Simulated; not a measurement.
# LaNi2Si2 (ThCr2Si2 type): response to moved atoms and strain

Aim: move atoms of LaNi2Si2 (ThCr2Si2 type) or strain its cell, and read the forces, the stress and the rise in energy.

Program: an electronic-structure code. Level of theory: DFT r²SCAN, scalar-relativistic, plane waves, PAW. These are calculated values, not measurements.

1 further run of the same task is left out (it didn't finish).

### Step 1. The system as given

The structure is tetragonal, space group I4/mmm (No. 139). The conventional cell has a = 4.099 Å, b = 4.099 Å, c = 9.686 Å, α = 90.00°, β = 90.00°, γ = 90.00°. La (site symmetry 4/mmm) is surrounded by 8 Ni at 3.17 Å and 10 Si at 3.18 to 3.53 Å. Around Ni (site symmetry -4m2) lie 4 Si at 2.33 Å. Si (site symmetry 4mm) has 4 Ni at 2.33 Å and 1 Si at 2.62 Å and 4 La at 3.18 Å as nearest neighbours.

As a file:

```xyz
5
Lattice="-2.0496 2.0496 4.8429 2.0496 -2.0496 4.8429 2.0496 2.0496 -4.8429" Properties=species:S:1:pos:R:3 pbc="T T T"
La    0.0000    0.0000    0.0000
Ni    0.0000    2.0496    2.4215
Ni    2.0496    0.0000    2.4215
Si    0.0000    0.0000    3.5325
Si    0.0000    0.0000    6.1534
```

An earlier run at r²SCAN left this cell at 16.276 Å³/atom and 0.02 GPa (10×10×10 mesh).

The changes: atom 3 (Ni) moved 0.12 Å along z; strain e1 = +0.01, atoms carried along.

### Step 2. Atom 3 (Ni) moved 0.12 Å along z

The input, input.yaml:

```yaml
crystal:
  lattice:
    - [-2.0496422474, 2.0496422474, 4.8429333774]
    - [2.0496422474, -2.0496422474, 4.8429333774]
    - [2.0496422474, 2.0496422474, -4.8429333774]
  atoms:
    - { symbol: La, position: [0.0, 0.0, 0.0] }
    - { symbol: Ni, position: [0.75, 0.25, 0.5], spin: 0.05 }
    - { symbol: Ni, position: [0.2623891855, 0.7623891855, 0.5], spin: 0.05 }
    - { symbol: Si, position: [0.3647068859, 0.3647068859, 0.0] }
    - { symbol: Si, position: [0.6352931141, 0.6352931141, 0.0] }
basis:
  ecutwfc: 500
  ecutrho_ratio: 4
kpoints:
  mp_grid: { grid: [10, 10, 10] }
hamiltonian:
  xc: r2scan
scf:
  occupations: { method: gaussian, width: 0.05 }
output:
  forces: true
  stress: true
  eigenvalues: true
  populations: true
  write_density: true
  write_potential: true
  elf: true
  volumetric_format: npy
magnetization:
  spin_polarized: true
checkpoint:
  read: start.run
  write: ck
  compress: false
  write_wavefunctions: false
  write_every: 100000
```

start.run holds the converged state of the cell before the atoms were moved.

Command:

```console
> dft run input.yaml --threads 4 --pin off --max-ram 8192MiB --backend cpu --events-out ev --progress --plain --runs-dir out
```

What it wrote:

```text
Warning: checkpoint.read: the run can stay near the saved state's solution: 1 site(s) moved relative to the saved geometry (max |Δs| = 1.239e-2 fractional); the SCF starts from the saved state under `checkpoint.density_extrapolation: transplant`, in force with no word given. A run without `checkpoint.read` takes nothing of the state. A lower free energy from it at the same positions (and U, V and field ramp, if any) shows a solution that this start missed, and an equal or higher one rules none out (checkpoint.read, Limitations, in the input reference)
Warning: RAYON_NUM_THREADS=4 ignored (pool sized by the plan → 4); use --threads N
La: projections on atomic orbitals take those of the free atom [Kr 4d10] 4f0 5s2 5p6 5d1 6s2, of charge +0.00 (hamiltonian.pseudopotentials.projection_atoms); the dataset's partial waves leave at most 1.9e-5 of an orbital's norm unspanned inside its sphere
Engine: dft, aarch64-unknown-linux-gnu
Pseudopotentials: kind: paw
Pseudopotential: La, paw, valence charge 11, recommended cutoff 500 eV (meta_gga), La.paw
Pseudopotential: Ni, paw, valence charge 18, recommended cutoff 500 eV (meta_gga), Ni.paw
Pseudopotential: Si, paw, valence charge 4, recommended cutoff 500 eV (meta_gga), Si.paw
Functional definition: r2SCAN
  parameter k0 = 0.174
  parameter k1 = 0.065
  parameter a1 = 4.9479
  exchange = r2scan_x(k0 = k0, k1 = k1, a1 = a1)
  correlation = r2scan_c
Crystal: 5 atoms, lattice volume = 81.381 Å³
Basis set: ecut = 500 eV, 2097 PW (Γ), exchange–correlation on 180×180×180 points (64 copies of the dense FFT grid, shifted against one another)
Bands: 34, of which v1, the nominal top of the filled ones, is band 28 counted from 1 (27 counted from 0)
Symmetry: 4 space group operations
Space group: Imm2 (ITA 44), of the structure as read, at distance tolerance 4.3e-5 Å
Magnetic group: BNS 44.229 (UNI 327), of the structure as read, at distance tolerance 4.3e-5 Å
k-points: 171 of 1000 (time reversal used)
Non-local potential: La, projectors of the file, l = 0: 3, l = 1: 2, l = 2: 2, l = 3: 3
Non-local potential: Ni, projectors of the file, l = 0: 3, l = 1: 2, l = 2: 3, l = 3: 1
Non-local potential: Si, projectors of the file, l = 0: 2, l = 1: 2, l = 2: 2
PAW form: soft (Blöchl's): semilocal exchange-correlation on the pseudo side does not see the compensation charge
PAW frozen core: La, regenerated for the run's functional (the file was generated under x = pbe(κ = 0.804, μ = 0.2195149727645171), c = pbe(β = 0.06672455060314922))
PAW frozen core: Ni, regenerated for the run's functional (the file was generated under x = pbe(κ = 0.804, μ = 0.2195149727645171), c = pbe(β = 0.06672455060314922))
PAW frozen core: Si, regenerated for the run's functional (the file was generated under x = pbe(κ = 0.804, μ = 0.2195149727645171), c = pbe(β = 0.06672455060314922))
PAW one-centre angular grid: La, 974 points (default); XC on 160 Gauss nodes
PAW one-centre angular grid: Ni, 590 points (default); XC on 160 Gauss nodes
PAW one-centre angular grid: Si, 302 points (default); XC on 160 Gauss nodes
Initial density: read from a saved state, or passed on in memory by an earlier SCF of this step, an earlier step, the calling program or the single point that the run made first, carried with its atoms to this geometry
Starting moments: Σ|m| = 0.1 μB on 2 of 5 sites; this step starts from the density that it was given
Initial wavefunctions: pseudopotential atomic-orbital guess
Functional: x = r2scan, c = r2scan; τ floored in thin density (d = 2e-4 eV/Å³)
iter 1 solved again at ethr=1.63e-4 eV; its pass at ethr=3.10e-3 eV (dr2=8.94e-2 eV) is discarded
SCF iter   1: F=—  HF=-19236.857777 eV  |F-HF|=—  |Δ(HF+E_count)|=         —  Δρ=4.86e-3 (↑4.86e-3 ↓4.15e-3)  dr2=8.98e-2  dr2_τ=1.72e-1  dr2_m=5.81e-4  M=-0.001 μB ∫|m|=0.002 μB  β_m=0.30  ethr=1.63e-4  ⟨swp⟩=1.8  Hψ=65022  notcnv=0
preconditioner: auto → Kerker (q_TF=auto, 2.556 Å⁻¹)  [metal: Δε(μ)=0.004 eV  Ē_g=7.696 eV  σ=0.050 eV  W_gap=0.05  n_scr=30 (ndim 8)  ℏωp=25.0 eV  f_vac=0.000  D(μ)=3.83/eV (n_scr^D=32)]
spin=Collinear: Kerker preconditioning applied to the charge; magnetization (m = ρ↑ − ρ↓) channel mixes plain (no charge-response kernel on spin).
SCF iter   2: F=—  HF=-19237.228990 eV  |F-HF|=—  |Δ(HF+E_count)|=   3.71e-1  Δρ=2.14e-3 (↑2.14e-3 ↓2.11e-3)  dr2=2.76e-2  dr2_τ=1.82e-4  dr2_m=2.75e-4  M=-0.000 μB ∫|m|=0.001 μB  β_m=0.30  ethr=1.63e-4  ⟨swp⟩=2.9  Hψ=24134  notcnv=0  κ⁻¹=1.0e0(r=1)
SCF iter   3: F=—  HF=-19237.227114 eV  |F-HF|=—  |Δ(HF+E_count)|=   1.88e-3  Δρ=1.56e-3 (↑1.56e-3 ↓1.56e-3)  dr2=1.59e-2  dr2_τ=1.66e-5  dr2_m=1.01e-4  M=-0.000 μB ∫|m|=0.001 μB  β_m=0.44  ethr=5.02e-5  ⟨swp⟩=1.4  Hψ=11796  notcnv=0  κ⁻¹=2.5e-2(r=2)
SCF iter   4: F=—  HF=-19237.225132 eV  |F-HF|=—  |Δ(HF+E_count)|=   1.98e-3  Δρ=1.38e-3 (↑1.37e-3 ↓1.38e-3)  dr2=8.71e-3  dr2_τ=7.30e-6  dr2_m=7.51e-6  M=-0.000 μB ∫|m|=0.001 μB  β_m=0.30  ethr=2.89e-5  ⟨swp⟩=2.7  Hψ=17006  notcnv=0  κ⁻¹=1.9e-2(r=3)
SCF iter   5: F=—  HF=-19237.223837 eV  |F-HF|=—  |Δ(HF+E_count)|=   1.30e-3  Δρ=7.12e-4 (↑6.82e-4 ↓7.12e-4)  dr2=1.09e-3  dr2_τ=2.81e-6  dr2_m=2.24e-5  M=-0.000 μB ∫|m|=0.000 μB  β_m=0.30  ethr=1.58e-5  ⟨swp⟩=2.0  Hψ=16939  notcnv=0  κ⁻¹=3.6e-3(r=4)
SCF iter   6: F=—  HF=-19237.223788 eV  |F-HF|=—  |Δ(HF+E_count)|=   4.92e-5  Δρ=4.20e-4 (↑4.20e-4 ↓4.12e-4)  dr2=3.08e-4  dr2_τ=1.69e-6  dr2_m=1.86e-5  M=-0.000 μB ∫|m|=0.000 μB  β_m=0.52  ethr=1.98e-6  ⟨swp⟩=1.2  Hψ=11722  notcnv=0  κ⁻¹=1.7e-4(r=5)
SCF iter   7: F=—  HF=-19237.223812 eV  |F-HF|=—  |Δ(HF+E_count)|=   2.42e-5  Δρ=1.60e-4 (↑1.46e-4 ↓1.60e-4)  dr2=8.24e-5  dr2_τ=2.18e-7  dr2_m=7.69e-7  M=-0.000 μB ∫|m|=0.000 μB  β_m=0.30  ethr=5.59e-7  ⟨swp⟩=2.5  Hψ=19885  notcnv=0  κ⁻¹=7.5e-5(r=6)
SCF iter   8: F=—  HF=-19237.223875 eV  |F-HF|=—  |Δ(HF+E_count)|=   6.26e-5  Δρ=1.18e-4 (↑1.18e-4 ↓9.87e-5)  dr2=1.74e-5  dr2_τ=9.93e-8  dr2_m=1.14e-6  M=-0.000 μB ∫|m|=0.000 μB  β_m=1.11  ethr=1.50e-7  ⟨swp⟩=2.1  Hψ=18801  notcnv=0  κ⁻¹=5.8e-6(r=7)
SCF iter   9: F=—  HF=-19237.223878 eV  |F-HF|=—  |Δ(HF+E_count)|=   3.78e-6  Δρ=3.36e-5 (↑3.30e-5 ↓3.36e-5)  dr2=2.80e-6  dr2_τ=6.70e-9  dr2_m=6.89e-9  M=-0.000 μB ∫|m|=0.000 μB  β_m=1.20  ethr=3.16e-8  ⟨swp⟩=2.0  Hψ=20848  notcnv=0  κ⁻¹=4.3e-7(r=8)
SCF iter  10: F=—  HF=-19237.223879 eV  |F-HF|=—  |Δ(HF+E_count)|=   2.93e-7  Δρ=2.43e-5 (↑2.41e-5 ↓2.43e-5)  dr2=1.43e-6  dr2_τ=2.44e-9  dr2_m=1.66e-9  M=-0.000 μB ∫|m|=0.000 μB  β_m=0.68  ethr=5.10e-9  ⟨swp⟩=1.0  Hψ=11628  notcnv=0  κ⁻¹=3.6e-6(r=8)
SCF iter  11: F=—  HF=-19237.223879 eV  |F-HF|=—  |Δ(HF+E_count)|=   3.70e-7  Δρ=1.04e-5 (↑7.45e-6 ↓1.04e-5)  dr2=1.19e-7  dr2_τ=4.21e-10  dr2_m=7.38e-9  M=-0.000 μB ∫|m|=0.000 μB  β_m=1.20  ethr=2.60e-9  ⟨swp⟩=2.0  Hψ=20811  notcnv=0  κ⁻¹=6.5e-7(r=8)
SCF iter  12: F=—  HF=-19237.223879 eV  |F-HF|=—  |Δ(HF+E_count)|=   5.95e-8  Δρ=8.41e-6 (↑8.13e-6 ↓8.41e-6)  dr2=1.72e-7  dr2_τ=1.98e-10  dr2_m=6.03e-11  M=-0.000 μB ∫|m|=0.000 μB  β_m=1.20  ethr=1.82e-10  ⟨swp⟩=9.5  Hψ=76493  notcnv=0  κ⁻¹=1.8e-7(r=8)
SCF iter  13: F=-19237.223879 eV  HF=-19237.223879 eV  |F-HF|=3.83e-8  |Δ(HF+E_count)|=   1.82e-8  Δρ=5.40e-6 (↑5.37e-6 ↓5.40e-6)  dr2=7.67e-8  dr2_τ=8.37e-11  dr2_m=4.56e-11  M=-0.000 μB ∫|m|=0.000 μB  ethr=1.82e-10  ⟨swp⟩=6.3  Hψ=71632  notcnv=0
SCF 1 converged in 13 iterations: F = -19237.223879 eV  dr2 = 7.67e-8
the search or the solves at the SCF's close seem to have found levels that the self-consistency loop had missed (the run counts 6). By its estimate they hold under 1e-12 electrons; where the run keeps them, the occupations were computed again with them
WARN: the starting moments were not kept: the SCF closed with an absolute magnetisation of 4.5e-5 μB, where they sum to 0.1 μB in size (2 sites). That is at most 0.1 of that sum. Measured as dr2_m measures the in/out step, that magnetisation stands 1.9e-9 eV from none, at or under the dr2_threshold of 1.0e-7 eV: it is no larger than a step whose dr2_m would equal this threshold. The system may hold no moment; this SCF shows only that its start led to no more than that. This SCF took its magnetisation from a saved state (the deck's checkpoint.read, a session's seed or a resume), or from the single point or search that the run made first, and not from the starting moments. Where the run's atoms have moved since that state, how it is taken is a key of its own (checkpoint.density_extrapolation: follow_atoms, where typed, takes the whole of its magnetisation to them with its atoms, but for some exceptions; the density_extrapolation keyword of a session's seed is the same key). To be rid of a resumed run's state, run its deck in a fresh run directory. To be rid of the state of a single point that the run made first, give starting moments in the input or, where a deck that gives them still makes one, type scf.lower_state_search: off. To try another start, run it without that state.
this state was not tested for a lower state beside it, because the mixer in use, unlike msr1, does not test its closes by its own steps (another_mixer; see scf.mixing.algorithm and scf.lower_state_search)
SCF converged after 13 iterations
Magnetization: -0.0000 μB (27.5000 up, 27.5000 down)
Absolute magnetization: 0.0000 μB (∫|ρ↑−ρ↓|, with the PAW one-centre terms)
Spin contamination: 0.0000 ħ² per cell (⟨S²⟩ above its minimum at these occupations)
Per-site moments (μB) at R_I (Å): [(-1.3409432570620372e-6, 1.2712619765310513), (-1.7242176721102208e-5, 0.9617031648213746), (-1.857580192329398e-5, 0.9391226279938574), (-8.35178481639372e-7, 0.9391226279938574), (-8.835380404892389e-7, 0.9617031648213746)]
Free energy (F): -19237.223879 eV
Harris-Foulkes:  -19237.223879 eV  (|F-HF|=3.83e-8)
Internal energy: -19237.219101 eV  (E = F + TS)
E sigma→0 (E₀):  -19237.221490 eV
Entropy (-TS):   -0.004778 eV (-0.956 meV/atom)
Fermi energy:    13.257679 eV
--- Per-component energies (eV) ---
  E_band       = -749.743453
  E_kinetic    = 846.150038
  E_local      = -10215.445518  (includes V_loc(G=0)·N_el)
  E_nonlocal   = 1424.632772
  E_hartree    = 4429.827238
  E_xc         = -396.289923
  E_vxc        = -499.535462  (∫ρ·V_xc dr)
  E_paw        = -9767.973863  (= ΣΔE_a)
  E_vpaw       = -1195.225117  (= ΣTr[D̂ρ^β])
  E_aug_tail   = 0.000494  (compensation charges beyond the density's cutoff)
  E_vtau       = 30.010519  (kinetic-family band-sum trace: ∫τ·v_τ [+ j·A + Jᵃ·Aᵃ] dr)
  E_ewald      = -5557.435848
  E_core_change = -0.684491  (= ΣΔE_core)
  E_smearing   = -0.004778  (= −TS)
  E_closure    = 0.000000  (closes the sum)
  Σ components = -19237.223879   (vs F -19237.223879, Δ=0.00e0)
--- Forces (eV/Å), atoms counted from 1 ---
  atom   1  La     0.00000000     0.00000000     0.25033042
  atom   2  Ni     0.00000000     0.00000000    -0.04176711
  atom   3  Ni     0.00000000     0.00000000    -0.85017805
  atom   4  Si     0.00000000     0.00000000     0.35754834
  atom   5  Si     0.00000000     0.00000000     0.28393178
  max |Σ_I F_I| component: 1.35e-4 eV/Å
--- Stress (GPa, compression-positive) ---
        1.185007       0.000000       0.000000
        0.000000      -0.453673       0.000000
        0.000000       0.000000       0.092340
  P = ⅓ Tr σ = 0.2746 GPa (2.746 kbar)
--- Band table (eV; the first three rows and the last of 342) ---
  k-point 0 ↑: bands = ["-93.5782", "-93.5725", "-52.5441", "-52.5050", "-52.5013", "-52.4978", "-52.4941", "-52.4620", "-19.7428", "-3.2266", "-3.0010", "-2.9982", "2.3912", "6.5096", "7.8159", "10.0575", "10.1709", "10.2956", "10.7023", "10.7574", "11.3352", "11.4431", "11.7426", "11.8161", "11.8478", "11.8882", "12.3571", "12.8246", "14.7969", "14.8569", "15.3590", "16.4850", "16.6689", "16.6732"]
  k-point 1 ↑: bands = ["-93.5781", "-93.5725", "-52.5438", "-52.5048", "-52.5015", "-52.4982", "-52.4935", "-52.4626", "-19.7369", "-3.2153", "-3.0705", "-3.0371", "2.6266", "6.4261", "7.9845", "9.8168", "10.1298", "10.2628", "10.4348", "10.6244", "11.3894", "11.5945", "11.6581", "11.6897", "11.8287", "11.9285", "12.5407", "12.8132", "14.1191", "15.1401", "15.7931", "16.4771", "16.6480", "16.6490"]
  k-point 2 ↑: bands = ["-93.5780", "-93.5726", "-52.5433", "-52.5044", "-52.5020", "-52.4995", "-52.4919", "-52.4635", "-19.7218", "-3.2190", "-3.1872", "-3.1335", "3.2099", "6.2696", "8.1973", "9.2662", "9.4732", "10.3129", "10.5654", "10.5840", "11.3406", "11.5019", "11.5550", "11.6378", "11.6951", "12.1955", "12.6593", "12.8310", "13.4414", "15.7911", "16.3662", "16.4157", "16.5340", "16.5482"]
  k-point 170 ↓: bands = ["-93.5782", "-93.5725", "-52.5441", "-52.5051", "-52.5013", "-52.4978", "-52.4942", "-52.4621", "-19.7394", "-3.4129", "-3.0048", "-3.0016", "4.0085", "4.1643", "9.0112", "9.8895", "9.9276", "10.3318", "10.6127", "10.6311", "10.6683", "10.6903", "11.7756", "12.3560", "12.3911", "12.4717", "13.5882", "14.3677", "15.8099", "15.8599", "16.0762", "16.1211", "16.3937", "16.4220"]
--- Löwdin populations: 5 sites ---
  site symbol       q [e]    m [muB]
     0     La     10.9297    -0.0000
     1     Ni     17.4728    -0.0000
     2     Ni     17.4729    -0.0000
     3     Si      4.3256    -0.0000
     4     Si      4.3431    -0.0000
  spilling = 0.008289 (of n_electrons = 55.000000)
```

Run time: 78 s. Hardware: 4 threads of Arm Neoverse V2, shared host; peak memory 1.4 GiB.

Read off: volume 16.276 Å³/atom, pressure 0.27 GPa, metallic, no moment left.

Forces on the atoms, as numbers:

```tsv
atom	x (eV/Å)	y (eV/Å)	z (eV/Å)
La1	0.000	0.000	0.250
Ni2	0.000	0.000	-0.042
Ni3	0.000	0.000	-0.850
Si4	0.000	0.000	0.358
Si5	0.000	0.000	0.284
```

Axes a, b and c in the maps are those of this run's conventional cell (a, b, c = 4.099, 4.099, 9.686 Å).

Density in a lattice plane of the grid's cell (edges 4.10 and 9.69 Å, at 0.000 of the third edge), which holds La and Ni and Si.

Values in e/Å³, 12 rows by 6 columns:
```
 1.34  0.67  0.16  0.15  0.16  0.67
 0.11  0.14  0.49  2.67  0.48  0.14
 0.25  0.28  2.43 48.52  2.42  0.28
 0.12  0.41  0.37  0.60  0.37  0.41
 0.27  0.36  0.17  0.11  0.17  0.36
 0.36  0.24  0.11  0.07  0.11  0.24
 0.26  0.35  0.19  0.13  0.19  0.35
 0.12  0.43  0.47  1.20  0.46  0.43
 0.25  0.28  2.58 54.98  2.59  0.28
 0.11  0.13  0.34  1.19  0.34  0.13
 1.34  0.66  0.15  0.13  0.14  0.66
 1.31  1.56  0.20  0.07  0.20  1.56
```
Columns run along the first of these edges and rows up along the second, over one cell in 6 and 12 even steps from the bottom left corner. Atoms in the plane (fractional): La at (0.00, 0.00), Ni at (0.50, 0.25), Ni at (0.50, 0.76), Si at (0.00, 0.36), Si at (0.00, 0.64).

ELF in the same plane.

Ten even steps from '0' (0.02) to '9' (0.83):
```
6993121399
9831343138
0012222210
2222353222
5642484246
3673232376
5387323783
3488545884
8885313588
9863101368
8875323578
2387545783
5386222683
3672343276
5642585246
2221343122
1012222210
9831343138
6993121399
0494000494
```
Columns run along the first of these edges and rows up along the second, over one cell in 10 and 20 even steps from the bottom left corner. Atoms in the plane (fractional): La at (0.00, 0.00), Ni at (0.50, 0.25), Ni at (0.50, 0.76), Si at (0.00, 0.36), Si at (0.00, 0.64).

Both are smooth fields of the valence electrons: close to the nuclei they are not physical.

The highest ELF values outside the cores: 0.80 on the Si–Si line, 1.1 Å from Si; 0.77 beside Si, off the lines to its neighbours, 0.9 Å from Si.

### Step 3. Strain e1 = +0.01, atoms carried along

The input, input.yaml:

```yaml
crystal:
  lattice:
    - [-2.0701386699, 2.0496422474, 4.8429333774]
    - [2.0701386699, -2.0496422474, 4.8429333774]
    - [2.0701386699, 2.0496422474, -4.8429333774]
  atoms:
    - { symbol: La, position: [0.0, 0.0, 0.0] }
    - { symbol: Ni, position: [0.75, 0.25, 0.5], spin: 0.05 }
    - { symbol: Ni, position: [0.25, 0.75, 0.5], spin: 0.05 }
    - { symbol: Si, position: [0.3647068859, 0.3647068859, 0.0] }
    - { symbol: Si, position: [0.6352931141, 0.6352931141, 0.0] }
basis:
  ecutwfc: 500
  ecutrho_ratio: 4
kpoints:
  mp_grid: { grid: [10, 10, 10] }
hamiltonian:
  xc: r2scan
scf:
  occupations: { method: gaussian, width: 0.05 }
output:
  forces: true
  stress: true
  eigenvalues: true
  populations: true
magnetization:
  spin_polarized: true
```

Command:

```console
> dft run input.yaml --threads 4 --pin off --max-ram 8192MiB --backend cpu --events-out ev --progress --plain --runs-dir out
```

What it wrote (excerpt; [...] marks lines left out):

```text
Warning: RAYON_NUM_THREADS=4 ignored (pool sized by the plan → 4); use --threads N
La: projections on atomic orbitals take those of the free atom [Kr 4d10] 4f0 5s2 5p6 5d1 6s2, of charge +0.00 (hamiltonian.pseudopotentials.projection_atoms); the dataset's partial waves leave at most 1.9e-5 of an orbital's norm unspanned inside its sphere
[...]
[... 5 set-up lines as earlier in the session ...]
[...]
Crystal: 5 atoms, lattice volume = 82.195 Å³
Basis set: ecut = 500 eV, 2105 PW (Γ), exchange–correlation on 180×180×180 points (64 copies of the dense FFT grid, shifted against one another)
Bands: 34, of which v1, the nominal top of the filled ones, is band 28 counted from 1 (27 counted from 0)
Symmetry: 8 space group operations
[...]
WARN: the starting moments were not kept: the SCF closed with an absolute magnetisation of 5.9e-5 μB, where they sum to 0.1 μB in size (2 sites). That is at most 0.1 of that sum. Measured as dr2_m measures the in/out step, that magnetisation stands 3.4e-9 eV from none, at or under the [...]
Free energy (F): -19237.269103 eV
[...]
E sigma→0 (E₀):  -19237.266565 eV
Entropy (-TS):   -0.005076 eV (-1.015 meV/atom)
Fermi energy:    13.099700 eV
[...]
--- Forces (eV/Å), atoms counted from 1 ---
  atom   1  La     0.00000000     0.00000000     0.00000000
  atom   2  Ni     0.00000000     0.00000000    -0.03172763
  atom   3  Ni     0.00000000     0.00000000     0.03172763
  atom   4  Si     0.00000000     0.00000000    -0.03088783
  atom   5  Si     0.00000000     0.00000000     0.03088783
[...]
--- Stress (GPa, compression-positive) ---
       -2.323158       0.000000       0.000000
        0.000000      -0.635183       0.000000
        0.000000       0.000000      -0.954546
  P = ⅓ Tr σ = -1.3043 GPa (-13.043 kbar)
--- Band table (eV; the first three rows and the last of 342) ---
[...]
--- Löwdin populations: 5 sites ---
  site symbol       q [e]    m [muB]
     0     La     10.9108    -0.0000
     1     Ni     17.4733    -0.0000
     2     Ni     17.4733    -0.0000
     3     Si      4.3435    -0.0000
     4     Si      4.3435    -0.0000
  spilling = 0.008285 (of n_electrons = 55.000000)
```

Run time: 79 s. Hardware: 4 threads of Arm Neoverse V2, shared host; peak memory 1.5 GiB.

In short: volume 16.439 Å³/atom, pressure -1.30 GPa, metallic, no moment left.

Forces on the atoms, as numbers:

```tsv
atom	x (eV/Å)	y (eV/Å)	z (eV/Å)
Ni2	0.000	0.000	-0.032
Ni3	0.000	0.000	0.032
Si4	0.000	0.000	-0.031
Si5	0.000	0.000	0.031
```

### Step 4. The distortions side by side

| change | change of free energy (meV/atom) | largest force (eV/Å) | largest change of stress (GPa) |
| --- | --- | --- | --- |
| atom 3 (Ni) moved 0.12 Å along z | 10.22 | 0.850 | 1.16 |
| strain e1 = +0.01, atoms carried along | 1.18 | 0.032 | 2.35 |

Moving atom 3 by 0.12 Å meets a restoring force of 0.850 eV/Å along the move, a force constant of about 7.1 eV/Å². The strain e1 = +0.01 changes that stress component by -2.35 GPa (compression positive), a ratio of 235 GPa; that is a secant over a finite strain with the atoms carried along, not the elastic constant. No change lowers the energy by more than 0.5 meV/atom; other distortions weren't tried. A run loses the moments it was seeded with; other starts can end magnetic.
